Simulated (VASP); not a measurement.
# Ag (an interface model) in VASP: notebook

Runs on Ag (an interface model). Level: PBE. Tasks: relaxation of the atoms, single point.

Program: VASP 6.6.1. These are calculated values, not measurements. Logs are shortened: lines on timing, memory, paths and dates and some standing lists are left out, and cuts for length are marked.

### 1 The crystal as given

The cell holds a interface, 12 atoms: a = 2.931 Å, b = 2.931 Å, c = 28.716 Å, α = 90.00°, β = 90.00°, γ = 120.00°.

The cell was built by a generator and needn't be a form met in nature.

### 2 Relaxation of the atoms, PBE

Input file INCAR:

```
SYSTEM = Ag
PREC = Accurate
ENCUT = 520
EDIFF = 1E-7
ISMEAR = 1
SIGMA = 0.1
LREAL = .FALSE.
LASPH = .TRUE.
NELM = 120
ALGO = Normal
ISIF = 2
LWAVE = .FALSE.
LCHARG = .FALSE.
GGA = PE
IBRION = 2
NSW = 90
EDIFFG = -0.01
KPAR = 4
```

Input file KPOINTS:

```
Automatic mesh
0
G
  18 18 3
  0 0 0
```

Input file POSCAR:

```
Ag
1.0
    2.9307737300      0.0000000000      0.0000000000
   -1.4653869200      2.5381245400      0.0000000000
    0.0000000000      0.0000000000     28.7155989000
Ag
12
Direct
    0.0000000000      0.0000000000      0.0000000000
    0.3333330000      0.6666670000      0.0833333400
    0.6666670000      0.3333330000      0.1666666700
    0.0000000000      0.0000000000      0.2500000100
    0.3333330000      0.6666670000      0.3333333500
    0.6666670000      0.3333330000      0.4166666800
    0.0000000000      0.0000000000      0.5000000500
    0.6666670000      0.3333330000      0.5833333900
    0.3333330000      0.6666670000      0.6666667300
    0.0000000000      0.0000000000      0.7500000600
    0.6666670000      0.3333330000      0.8333334000
    0.3333330000      0.6666670000      0.9166667300
```

Potentials or basis: VASP PAW PBE potentials, release 64 (Ag).

The run is started by

```console
$ cat potpaw_PBE.64/Ag/POTCAR > POTCAR
$ mpirun -np 4 vasp_std > vasp.out
```

OUTCAR:

```text
SYSTEM = Ag
   PREC = Accurate
   ENCUT = 520
   EDIFF = 1E-7
   ISMEAR = 1
   LREAL = .FALSE.
   LASPH = .TRUE.
   NELM = 120
   ISIF = 2
   GGA = PE
   IBRION = 2
   NSW = 90
   EDIFFG = -0.01

 ion  position               nearest neighbor table
   1  0.000  0.000  0.000-  12 2.93  12 2.93  12 2.93   2 2.93   2 2.93   2 2.93
   2  0.333  0.667  0.083-   3 2.93   3 2.93   1 2.93   1 2.93   1 2.93   3 2.93
   3  0.667  0.333  0.167-   2 2.93   2 2.93   4 2.93   4 2.93   4 2.93   2 2.93
   4  0.000  0.000  0.250-   5 2.93   3 2.93   5 2.93   3 2.93   5 2.93   3 2.93
   5  0.333  0.667  0.333-   6 2.93   6 2.93   4 2.93   4 2.93   4 2.93   6 2.93
   6  0.667  0.333  0.417-   5 2.93   5 2.93   7 2.93   7 2.93   7 2.93   5 2.93
   7  0.000  0.000  0.500-   8 2.93   6 2.93   8 2.93   8 2.93   6 2.93   6 2.93
   8  0.667  0.333  0.583-   9 2.93   7 2.93   9 2.93   7 2.93   7 2.93   9 2.93
   9  0.333  0.667  0.667-  10 2.93   8 2.93   8 2.93  10 2.93  10 2.93   8 2.93
  10  0.000  0.000  0.750-   9 2.93  11 2.93   9 2.93   9 2.93  11 2.93  11 2.93
  11  0.667  0.333  0.833-  12 2.93  12 2.93  10 2.93  10 2.93  10 2.93  12 2.93
  12  0.333  0.667  0.917-   1 2.93  11 2.93  11 2.93   1 2.93   1 2.93  11 2.93

  LATTYP: Found a hexagonal cell.
 ALAT       =     2.9307737300
 C/A-ratio  =     9.7979583364

  Lattice vectors:

 A1 = (   2.9307737300,   0.0000000000,   0.0000000000)
 A2 = (  -1.4653869200,   2.5381245400,   0.0000000000)
 A3 = (   0.0000000000,   0.0000000000,  28.7155989000)

Analysis of symmetry for initial positions (statically):
=====================================================================
 Subroutine PRICEL returns:
 Original cell was already a primitive cell.

 Routine SETGRP: Setting up the symmetry group for a
 hexagonal supercell.

 Subroutine GETGRP returns: Found 24 space group operations
 (whereof 12 operations were pure point group operations)
 out of a pool of 24 trial point group operations.

The static configuration has the point symmetry D_3h.
 The point group associated with its full space group is D_6h.

Analysis of symmetry for dynamics (positions and initial velocities):
=====================================================================
 Subroutine PRICEL returns:
 Original cell was already a primitive cell.

 Routine SETGRP: Setting up the symmetry group for a
 hexagonal supercell.

 Subroutine GETGRP returns: Found 24 space group operations
 (whereof 12 operations were pure point group operations)
 out of a pool of 24 trial point group operations.

The dynamic configuration has the point symmetry D_3h.
 The point group associated with its full space group is D_6h.

 Subroutine INISYM returns: Found 24 space group operations
 (whereof 12 operations are pure point group operations),
 and found     1 'primitive' translations

----------------------------------------------------------------------------------------

                                     Primitive cell

  volume of cell :     213.6058

  direct lattice vectors                    reciprocal lattice vectors
     2.930773730  0.000000000  0.000000000     0.341206825  0.196995857  0.000000000
    -1.465386920  2.538124540  0.000000000     0.000000000  0.393991699  0.000000000
     0.000000000  0.000000000 28.715598900     0.000000000  0.000000000  0.034824278

  length of vectors
     2.930773730  2.930773790 28.715598900     0.393991707  0.393991699  0.034824278

  position of ions in fractional coordinates (direct lattice)
     0.000000000  0.000000000  0.000000000
     0.333333000  0.666667000  0.083333340
     0.666667000  0.333333000  0.166666670
     0.000000000  0.000000000  0.250000010
     0.333333000  0.666667000  0.333333350
     0.666667000  0.333333000  0.416666680
     0.000000000  0.000000000  0.500000050
     0.666667000  0.333333000  0.583333390
     0.333333000  0.666667000  0.666666730
     0.000000000  0.000000000  0.750000060
     0.666667000  0.333333000  0.833333400
     0.333333000  0.666667000  0.916666730

  ion indices of the primitive-cell ions
   primitive index   ion index
                 1           1
                 2           2
                 3           3
                 4           4
                 5           5
                 6           6
                 7           7
                 8           8
                 9           9
                10          10
                11          11
                12          12

----------------------------------------------------------------------------------------

 KPOINTS: Automatic mesh

Automatic generation of k-mesh.
 Grid dimensions read from file:
 generate k-points for:   18   18    3

 Generating k-lattice:

  Cartesian coordinates                     Fractional coordinates (reciprocal lattice)
     0.018955935  0.010944214  0.000000000     0.055555556  0.000000000  0.000000000
     0.000000000  0.021888428  0.000000000     0.000000000  0.055555556  0.000000000
     0.000000000  0.000000000  0.011608093     0.000000000  0.000000000  0.333333333

  Length of vectors
     0.021888428  0.021888428  0.011608093

  Shift w.r.t. Gamma in fractional coordinates (k-lattice)
     0.000000000  0.000000000  0.000000000

 Subroutine IBZKPT returns following result:
 ===========================================

 Found     74 irreducible k-points:

 Following reciprocal coordinates:
            Coordinates               Weight
  0.000000  0.000000  0.000000      1.000000
  0.055556  0.000000  0.000000      6.000000
  0.111111  0.000000  0.000000      6.000000
  0.166667  0.000000  0.000000      6.000000
  0.222222  0.000000  0.000000      6.000000
  0.277778  0.000000  0.000000      6.000000
[... 16 lines left out ...]
  0.333333  0.111111  0.000000     12.000000
  0.388889  0.111111  0.000000     12.000000
 [... further k-points ...]
   k-points           NKPTS =     74   k-points in BZ     NKDIM =     74   number of bands    NBANDS=     79
   number of dos      NEDOS =    301   number of ions     NIONS =     12
   total plane-waves  NPLWV = 124416
   dimension x,y,z NGX =    24 NGY =   24 NGZ =  216
   dimension x,y,z NGXF=    48 NGYF=   48 NGZF=  432
   ions per type =              12
   NGX,Y,Z   is equivalent  to a cutoff of  13.61, 13.61, 12.51 a.u.
   NGXF,Y,Z  is equivalent  to a cutoff of  27.23, 27.23, 25.01 a.u.
 SYSTEM =  Ag
   PREC   = accura    normal or accurate (medium, high low for compatibility)
   ISTART =      0    job   : 0-new  1-cont  2-samecut
   ICHARG =      2    charge: 1-file 2-atom 10-const
   ISPIN  =      1    spin polarized calculation?
   LNONCOLLINEAR =      F non collinear calculations
   LSORBIT =      F    spin-orbit coupling
   LASPH  =      T    aspherical Exc in radial PAW
   ENCUT  =  520.0 eV  38.22 Ry    6.18 a.u.   5.45  5.45 53.39*2*pi/ulx,y,z
   NELM   =    120;   NELMIN=  2; NELMDL= -5     # of ELM steps
   EDIFF  = 0.1E-06   stopping-criterion for ELM
   LREAL  =      F    real-space projection
   EDIFFG = -.1E-01   stopping-criterion for IOM
   NSW    =     90    number of steps for IOM
   IBRION =      2    ionic relax: 0-MD 1-quasi-New 2-CG
   NFREE  =      1    steps in history (QN), initial steepest desc. (CG)
   ISIF   =      2    stress and relaxation
   ISYM   =      2    0-nonsym 1-usesym 2-fastsym
   POTIM  = 0.5000    time-step for ionic-motion
   TEBEG  =    0.0;   TEEND  =   0.0 temperature during run
   PSTRESS=    0.0 pullay stress
   NELECT =     132.0000    total number of electrons
   NUPDOWN=      -1.0000    fix difference up-down
   EMIN   =  10.00;   EMAX   =-10.00  energy-range for DOS
   EFERMI =   0.00;   METHOD = LEGACY
   ISMEAR =     1;   SIGMA  =   0.10  broadening in eV -4-tet -1-fermi 0-gaus
   EFERMI_NEDOS =   21; number of points for ismear=-14 and -15
   IALGO  =     38    algorithm
   IMIX   =      4    mixing-type and parameters
     AMIX     =   0.40;   BMIX     =  1.00
     AMIX_MAG =   1.60;   BMIX_MAG =  1.00
  volume/ion in A,a.u.               =      17.80       120.12
  Fermi-wavevector in a.u.,A,eV,Ry     =   1.394425  2.635081 26.455449  1.944421
  Thomas-Fermi vector in A             =   2.517975
   LORBIT       =      0    0 simple, 1 ext, 2 COOP (PROOUT), +10 PAW based schemes
   GGA     = PE    functional components
   LHFCALC =     F    Hartree Fock is set to
   AEXX    =    0.0000 exact exchange contribution
   IVDW    =     0    specifies the selected vdW correction
   LEPSILON=     F    determine dielectric tensor
   LRPA    =     F    only Hartree local field effects (RPA)
 conjugate gradient relaxation of ions
 non-spin polarized calculation
 Methfessel and Paxton  Order N= 1 SIGMA  =   0.10
  energy-cutoff  :      520.00
  volume of cell :      213.61
 maximum number of plane-waves:      5879
 NGX is ok and might be reduce to    24
   NGX = 11   NGY = 11   NGZ =107

--------------------------------------- Ionic step        1  -------------------------------------------

 number of electron     132.0000033 magnetization

 Free energy of the ion-electron system (eV)
  ---------------------------------------------------
  ext. energy  EPLUGINS =         0.00000000
  ---------------------------------------------------
  free energy    TOTEN  =       -32.61809090 eV

  energy without entropy =      -32.61650696  energy(sigma->0) =      -32.61756292

------------------------ aborting loop because EDIFF is reached ----------------------------------------

  FORCE on cell =-STRESS in cart. coord.  units (eV):
  Direction    XX          YY          ZZ          XY          YZ          ZX
  --------------------------------------------------------------------------------------
  -------------------------------------------------------------------------------------
  Total        0.1724477      0.1724477      0.1166135     -0.0000000      0.0000000      0.0000000
  in kB        1.2934655      1.2934655      0.8746743     -0.0000000      0.0000000      0.0000000
  external PRESSURE =       1.1538685 kB  Pullay stress =       0.0000000 kB
[... 77 lines left out ...]
  energy  without entropy=      -32.6165430800  energy(sigma->0) =      -32.61759950

--------------------------------------- Ionic step        3  -------------------------------------------

 number of electron     132.0000033 magnetization

 Free energy of the ion-electron system (eV)
  ---------------------------------------------------
  ext. energy  EPLUGINS =         0.00000000
  ---------------------------------------------------
  free energy    TOTEN  =       -32.61818566 eV

  energy without entropy =      -32.61659894  energy(sigma->0) =      -32.61765675

 E-fermi :   7.8335     XC(G=0): -11.9543

 val. band max:        7.8150973568   @ k =   0.2778   0.0556   0.0000
 cond. band min:       7.8365303487   @ k =   0.5000  -0.0000   0.0000
 fundamental gap:      0.0214329919
 Fermi energy:         7.8335247674

 k-point     1 :       0.0000    0.0000    0.0000
  band No.  band energies     occupation
      1       0.3893      2.00000
      2       0.5958      2.00000
      3       0.5989      2.00000
      4       1.1542      2.00000
      5       1.1613      2.00000
      6       1.7126      2.00000
[... 1933 lines left out ...]
     77      13.2560      0.00000
     78      13.3050      0.00000

 [... further k-points ...]

 [bands above 78 left out]

------------------------ aborting loop because EDIFF is reached ----------------------------------------

  FORCE on cell =-STRESS in cart. coord.  units (eV):
  Direction    XX          YY          ZZ          XY          YZ          ZX
  --------------------------------------------------------------------------------------
  -------------------------------------------------------------------------------------
  Total        0.1709076      0.1709076      0.1147481     -0.0000000      0.0000000     -0.0000000
  in kB        1.2819137      1.2819137      0.8606827     -0.0000000      0.0000000     -0.0000000
  external PRESSURE =       1.1415034 kB  Pullay stress =       0.0000000 kB
[... 27 lines left out ...]
  FREE ENERGIE OF THE ION-ELECTRON SYSTEM (eV)
  ---------------------------------------------------
  free  energy   TOTEN  =       -32.6181856571 eV

  energy  without entropy=      -32.6165989442  energy(sigma->0) =      -32.61765675

 reached required accuracy - stopping structural energy minimisation
```

Wall time 5.4 min (4 MPI ranks of Intel Xeon 6975P-C (Granite Rapids), shared host); peak memory 0.93 GiB.

What came out:

| Quantity | Value |
| --- | --- |
| Free energy | -32.6182 eV |
| Energy gained by relaxing | 0.0 meV/atom |
| Ionic steps | 3 |
| Pressure after relaxing | 0.1 GPa |
| Largest force after relaxing | 0.007 eV/Å |
| Band gap on the k mesh | none (metal or under the smearing width) |

Forces in eV/Å, atoms in the order of the input:
```
Ag   0.000  0.000  0.000
Ag   0.000  0.000  0.001
Ag   0.000  0.000  0.007
Ag   0.000  0.000  0.000
Ag   0.000  0.000 -0.007
Ag   0.000  0.000 -0.001
Ag   0.000  0.000  0.000
Ag   0.000  0.000  0.001
Ag   0.000  0.000  0.007
Ag   0.000  0.000  0.000
Ag   0.000  0.000 -0.007
Ag   0.000  0.000 -0.001
```

Final structure:
```xyz
12
Lattice="2.9308 0.0000 0.0000 -1.4654 2.5381 0.0000 0.0000 0.0000 28.7156" Properties=species:S:1:pos:R:3 pbc="T T T"
Ag    0.0000    0.0000    0.0000
Ag    0.0000    1.6921    2.3958
Ag    1.4654    0.8460    4.7865
Ag    0.0000    0.0000    7.1789
Ag    0.0000    1.6921    9.5713
Ag    1.4654    0.8460   11.9620
Ag    0.0000    0.0000   14.3578
Ag    1.4654    0.8460   16.7536
Ag    0.0000    1.6921   19.1443
Ag    0.0000    0.0000   21.5367
Ag    1.4654    0.8460   23.9291
Ag    0.0000    1.6921   26.3198
```

### 3 Single point, PBE

Input file INCAR:

```
SYSTEM = Ag
PREC = Accurate
ENCUT = 520
EDIFF = 1E-7
ISMEAR = 1
SIGMA = 0.1
LREAL = .False.
LASPH = .True.
NELM = 60
ALGO = Normal
ISIF = 2
LWAVE = .False.
LCHARG = .False.
GGA = PE
KPAR = 4
```

Input file KPOINTS:

```
regular mesh
0
Gamma
  18 18 3
  0 0 0
```

Input file POSCAR:

```
Ag                                      
1.0
    2.9307737300      0.0000000000      0.0000000000
   -1.4653869200      2.5381245400      0.0000000000
    0.0000000000      0.0000000000     28.7155989000
  Ag            
    12
Direct
     0.0000000000000000    0.0000000000000000    0.0000000000000000
     0.3333330000000032    0.6666669999999968    0.0834312426443876
     0.6666669999999968    0.3333330000000032    0.1666854917250878
     0.0000000000000000    0.0000000000000000    0.2500000100000008
     0.3333330000000032    0.6666669999999968    0.3333145282749068
     0.6666669999999968    0.3333330000000032    0.4165687773556141
     0.0000000000000000    0.0000000000000000    0.5000000499999970
     0.6666669999999968    0.3333330000000032    0.5834312926443846
     0.3333330000000032    0.6666669999999968    0.6666855517250928
     0.0000000000000000    0.0000000000000000    0.7500000599999979
     0.6666669999999968    0.3333330000000032    0.8333145782749108
     0.3333330000000032    0.6666669999999968    0.9165688273556182
```

Potentials or basis: VASP PAW PBE potentials, release 64 (Ag).

The run is started by

```console
$ cat potpaw_PBE.64/Ag/POTCAR > POTCAR
$ mpirun -np 4 vasp_std > vasp.out
```

Wall time 2.7 min (4 MPI ranks of Intel Xeon 6975P-C (Granite Rapids), shared host); peak memory 0.9 GiB.

It converged, with:

| Quantity | Value |
| --- | --- |
| Free energy | -32.6182 eV |
| Pressure | 0.1 GPa |
| Largest force | 0.007 eV/Å |
| Band gap on the k mesh | none (metal or under the smearing width) |

Forces on the atoms (eV/Å):
```
Ag   0.000  0.000  0.000
Ag   0.000  0.000  0.001
Ag   0.000  0.000  0.007
Ag   0.000  0.000  0.000
Ag   0.000  0.000 -0.007
Ag   0.000  0.000 -0.001
Ag   0.000  0.000  0.000
Ag   0.000  0.000  0.001
Ag   0.000  0.000  0.007
Ag   0.000  0.000  0.000
Ag   0.000  0.000 -0.007
Ag   0.000  0.000 -0.001
```

Levels at points of the mesh, in eV from the Fermi level:
```csv
k point,band 63,band 64,band 65,band 66,band 67,band 68,band 69,band 70,band 71,band 72
"(0.00, 0.00, 0.00)",-3.17,-3.07,-3.07,-3.03,-3.03,-2.96,-2.96,-1.45,-1.45,-0.27
"(0.50, 0.00, 0.00)",0.13,0.51,0.60,0.94,0.98,1.26,1.26,1.47,1.53,1.61
```
